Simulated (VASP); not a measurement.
Here is a VASP 6.6.1 calculation.

The input INCAR:

```
PREC = Accurate
ENCUT = 520
EDIFF = 1E-6
ISMEAR = 0
SIGMA = 0.1
LREAL = False
LASPH = True
NELM = 60
ALGO = Fast
ISIF = 2
LWAVE = False
LCHARG = False
LDIPOL = True
IDIPOL = 3
DIPOL = 0.5 0.5 0.500
GGA = PE
IVDW = 12
NBANDS = 18
```

Contents of KPOINTS:

```
regular mesh
0
Gamma
  6 6 1
```

File POSCAR:

```
TaS2
1.0
    3.7190832000      0.0000000000      0.0000000000
   -1.8595416000      3.2208205300      0.0000000000
    0.0000000000      0.0000000000     32.0000000000
Ta S
1 2
Direct
    0.0000000000      0.0000000000      0.5000000000
    0.3333333333      0.6666666667      0.5492872117
    0.6666666667      0.3333333333      0.4507127883
```

Potentials or basis: VASP PAW PBE potentials, release 64 (Ta_pv, S).

Launch:

```console
$ cat potpaw_PBE.64/Ta_pv/POTCAR potpaw_PBE.64/S/POTCAR > POTCAR
$ mpirun -np 1 vasp_std > vasp.out
```

(1) Predict the dispersion energy per atom.

(2) What does it give for the band gap on the k mesh?

(3) Estimate the largest force.

Results:

(1) -0.225 eV.

(2) none (metal or under the smearing width).

(3) 2.211 eV/Å.

The PBE+D3(BJ) single point behind this (3 atoms in its input) needed 41 s of wall time on one MPI rank of Intel Xeon 6975P-C (Granite Rapids). The host was shared, so the time is rough.
